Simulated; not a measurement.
The calculation used an electronic-structure code, DFT PBE, scalar-relativistic, plane waves, PAW. Cutoff 420 eV, Γ-centred meshes of about 0.25 Å⁻¹ or finer for metals and 0.3 Å⁻¹ for insulators (2π included), Gaussian smearing. No spin polarisation.

All energies are static (0 K, no zero-point motion).

Two relaxed structures of ZnSe3:

A.

```xyz
8
Lattice="4.0510 0.0000 0.0000 0.0000 4.0526 0.0000 0.0000 0.0000 16.0044" Properties=species:S:1:pos:R:3 pbc="T T T"
Zn    2.0255    2.0263    0.0001
Zn    0.0000    0.0000   16.0043
Se    2.0255    2.0263    5.4584
Se    2.0255    0.0000    6.7389
Se    0.0000    0.0000   10.5460
Se    0.0000    2.0263    9.2655
Se    0.0000    2.0263    1.5137
Se    2.0255    0.0000   14.4907
```

B.

```xyz
16
Lattice="-4.6135 4.6135 4.6135 4.6135 -4.6135 4.6135 4.6135 4.6135 -4.6135" Properties=species:S:1:pos:R:3 pbc="T T T"
Zn    2.3068    2.3068    2.3068
Zn   -2.3068    2.3068    2.3068
Zn    2.3068   -2.3068    2.3068
Zn    2.3068    2.3068   -2.3068
Se    4.6135    1.5377    3.4421
Se   -1.5377    3.4421    4.6135
Se    1.1715    0.0000    3.0759
Se    4.6135   -1.5377    3.4421
Se    0.0000    3.0759    1.1715
Se    1.5377    3.4421    4.6135
Se    0.0000    6.1512    1.1715
Se    3.4421    4.6135   -1.5377
Se    1.1715    0.0000    6.1512
Se    3.0759    1.1715    0.0000
Se    3.4421    4.6135    1.5377
Se    6.1512    1.1715    0.0000
```

Task: Which is lower in energy, and by how much?

Result: A is lower, by 86 meV/atom. A has space group Pmmn (No. 59), 32.8 Å³/atom and no gap on its mesh; B has space group Im-3 (No. 204), 24.5 Å³/atom and no gap. Counting Se atoms around Zn (those within 1.25 times the shortest such distance or 1.15 times the sum of covalent radii), A has Zn 4 and B has Zn 6. A holds Se–Se chains (shortest 2.40 Å); B holds Se–Se pairs (shortest 2.34 Å). Both come from trial cells of a structure search, whose lowest cell (P-42_1m, 31.8 Å³/atom) lies 97 meV/atom below the lower of the two.

No dispersion correction is applied, so the spacing and binding between layers, chains or molecules are poorly described (Pmmn), and this can change margins and order among such cells. Cells relaxed within their symmetry can be saddle points. Some candidate types were left out of the draw beforehand, so a known form may be missing.

The preference for A, by 86 meV/atom, probably reflects how each structure accommodates the excess selenium. A is in effect ZnSe and elemental Se interleaved: sheets of edge-sharing ZnSe₄ tetrahedra hold the selenide ions, and the remaining Se forms separate, essentially neutral chains. This suits Zn(II), with its filled d shell and preference for tetrahedral sp³ bonding. B is a skutterudite-like framework in which all Se is paired. Counted as Se₂²⁻, these pairs would need more electrons than Zn(II) can supply, so holes are left in Se–Se antibonding states, consistent with the missing gap.

The missing gap in A has to have another origin, since its electron count balances. Its chains are flat zigzags, whereas those of trigonal selenium are helical; flattening aligns neighbouring lone pairs and broadens their band. Twisting the chains would probably lower the energy and open a gap, so metallicity shouldn't be read as intrinsic to this composition. B's smaller volume suggests that pressure would favour it. Stability against separation into bulk ZnSe and Se remains untested.

Timing: 3 of the runs behind this (PBE cell relaxation; inputs of 8 to 16 atoms) needed 2.4 to 6.3 min of wall time each, on one thread of Arm Neoverse V1. Launch command: `dft run input.yaml --threads 1 --pin off --max-ram 2560MiB --backend cpu --events-out ev --progress --plain --runs-dir out`. The hosts were shared with other jobs. The program was a development build.
